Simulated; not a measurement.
## NdAs: zone-centre modes

Method: DFT PBE, scalar-relativistic, plane waves, PAW, and for the lanthanide a 4f-in-core norm-conserving potential. Plane waves to 660 eV; Γ-centred k mesh 16×16×16; Gaussian smearing of 0.10 eV. No spin polarisation. Phonons by linear response, acoustic sum rule imposed.

Relaxed structure:
```xyz
2
Lattice="0.0000 3.0142 3.0142 3.0142 0.0000 3.0142 3.0142 3.0142 0.0000" Properties=species:S:1:pos:R:3 pbc="T T T"
Nd    0.0000    0.0000    0.0000
As    3.0142    3.0142    3.0142
```

The cell has the rock salt type, in a space group that the part of the Crystallography Open Database at hand lists for this formula; it was reached from a generator's guess. In a metal, frequencies depend on the k mesh and the smearing, soft modes most.

Q: Is this structure stable against zone-centre distortions?

A: Yes, at Γ: no optical mode is imaginary. Strains and other wave vectors aren't tested by this run.

Q: List the optical modes at Γ (i marks imaginary ones).

A:
| frequency (THz) | degeneracy |
| --- | --- |
| 4.46 | 3 |

The lanthanide is trivalent by construction, without f bands, f moments or other valences.

Timing: the PBE phonon run behind this took 49 s on 3 threads of Arm Neoverse V2, with a peak memory of 1.8 GiB. The command was `dft run input.yaml --threads 3 --pin off --max-ram 8448MiB --backend cpu --events-out ev --progress --plain --runs-dir out`. The host was shared, and the program was a development build.
